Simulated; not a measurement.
input.yaml

```yaml
crystal:
  lattice:
    - [0.0, 1.8857067481, 1.8857067481]
    - [1.8857067481, 0.0, 1.8857067481]
    - [1.8857067481, 1.8857067481, 0.0]
  atoms:
    - { symbol: V, position: [0.0, 0.0, 0.0] }
hamiltonian:
  xc: pbesol
  pseudopotentials:
    kind: paw
    paw:
      V: "pseudopotentials/V.paw"
basis:
  ecutwfc: 420
  fft_grid_basis: typed
kpoints:
  mp_grid: { grid: [16, 16, 16], shift: [0, 0, 0] }
magnetization:
  spin_polarized: false
scf:
  occupations: { method: fermi_dirac, width: 0.1 }
  lower_state_search: "off"
output:
  stress: true
```

and its output:

```
Warning: the record states the generating functional pbe (its physics header spells it `PBE`), which answers neither for hamiltonian.xc's functional nor for the pbesol family's — results may be inconsistent (PPs are generated against a specific XC)
Engine: dft, aarch64-unknown-linux-gnu
Pseudopotentials: kind: paw
Pseudopotential: V, paw, valence charge 13, recommended cutoff 420 eV (normal) 
Functional definition: PBEsol
  exchange = pbesol_x
  correlation = pbesol_c
Crystal: 1 atoms, lattice volume = 13.411 Å³
Basis set: ecut = 420 eV, 259 PW (Γ)
Bands: 11, of which v1, the nominal top of the filled ones, is band 7 counted from 1 (6 counted from 0)
Symmetry: 48 space group operations
Space group: Fm-3m (ITA 225), of the structure as read, at distance tolerance 2.4e-5 Å
k-points: 145 of 4096
Non-local potential: V, projectors of the file, l = 0: 3, l = 1: 2, l = 2: 3, l = 3: 1
PAW form: soft (Blöchl's): semilocal exchange-correlation on the pseudo side does not see the compensation charge
PAW frozen core: V, regenerated for the run's functional, and the local potential with it (the file was generated under x = pbe(κ = 0.804, μ = 0.2195149727645171), c = pbe(β = 0.06672455060314922))
PAW one-centre angular grid: V, 590 points (default); XC on 64 Gauss nodes
Initial density: superposition of atomic densities (neutral atoms: chi_scale 0, normalization atom), corrected by the library's trained network
Initial wavefunctions: pseudopotential atomic-orbital guess
Functional: x = pbesol(κ = 0.804, μ = 0.12345679012345678), c = pbesol(β = 0.046)
SCF iter   1: F=—  HF=-2885.054546 eV  |F-HF|=—  |Δ(HF+E_count)|=         —  Δρ=9.09e-3  dr2=8.08e-3  ethr=1.77e-3  ⟨swp⟩=4.0  Hψ=7933  notcnv=0
SCF iter   2: F=—  HF=-2885.052742 eV  |F-HF|=—  |Δ(HF+E_count)|=   1.80e-3  Δρ=3.90e-3  dr2=1.59e-3  ethr=6.21e-5  ⟨swp⟩=3.0  Hψ=4266  notcnv=0  defer=2
SCF iter   3: F=—  HF=-2885.052236 eV  |F-HF|=—  |Δ(HF+E_count)|=   5.06e-4  Δρ=8.04e-4  dr2=2.13e-5  ethr=1.22e-5  ⟨swp⟩=3.0  Hψ=2712  notcnv=0  defer=2
SCF iter   4: F=—  HF=-2885.052269 eV  |F-HF|=—  |Δ(HF+E_count)|=   3.31e-5  Δρ=3.07e-5  dr2=3.39e-8  ethr=1.64e-7  ⟨swp⟩=1.9  Hψ=1932  notcnv=0  defer=2
iter 5 did not close the SCF: its close was put off for the readings that it lacked (scf_convergence_deferred on its scf_iter line)
SCF iter   5: F=-2885.052269 eV  HF=-2885.052269 eV  |F-HF|=2.16e-10  |Δ(HF+E_count)|=   4.06e-8  Δρ=2.95e-6  dr2=2.80e-10  ethr=2.61e-10  ⟨swp⟩=2.6  Hψ=2568  notcnv=0  defer=2
SCF iter   6: F=-2885.052269 eV  HF=-2885.052269 eV  |F-HF|=1.09e-11  |Δ(HF+E_count)|=  2.52e-10  Δρ=3.17e-7  dr2=9.63e-12  ethr=2.15e-12  ⟨swp⟩=1.0  Hψ=4778  notcnv=0
SCF 1 converged in 6 iterations: F = -2885.052269 eV  dr2 = 9.63e-12
SCF converged after 6 iterations
Free energy (F): -2885.052269 eV
Harris-Foulkes:  -2885.052269 eV  (|F-HF|=1.09e-11)
Internal energy: -2884.995683 eV  (E = F + TS)
E sigma→0 (E₀):  -2885.023976 eV
Entropy (-TS):   -0.056586 eV (-56.586 meV/atom)
Fermi energy:    16.802024 eV
--- Per-component energies (eV) ---
  E_band       = -143.579457
  E_kinetic    = 336.364132
  E_local      = -891.041632  (includes V_loc(G=0)·N_el)
  E_nonlocal   = -44.051785
  E_hartree    = 408.509621
  E_xc         = -129.522522
  E_vxc        = -164.916996  (∫ρ·V_xc dr)
  E_paw        = -1086.190700  (= ΣΔE_a)
  E_vpaw       = -196.952538  (= ΣTr[D̂ρ^β])
  E_aug_tail   = 0.000245  (compensation charges beyond the density's cutoff)
  E_ewald      = -1479.212722
  E_core_change = 0.149679  (= ΣΔE_core)
  E_smearing   = -0.056586  (= −TS)
  E_closure    = 0.000000  (closes the sum)
  Σ components = -2885.052269   (vs F -2885.052269, Δ=0.00e0)
--- Stress (GPa, compression-positive) ---
       -0.047797      -0.000000       0.000000
        0.000000      -0.047797      -0.000000
       -0.000000       0.000000      -0.047797
  P = ⅓ Tr σ = -0.0478 GPa (-0.478 kbar)
```

Cost: the PBEsol equation of state behind this needed 0.71 s on 2 threads of Arm Neoverse V2. The host was shared with other jobs. The program was a development build.
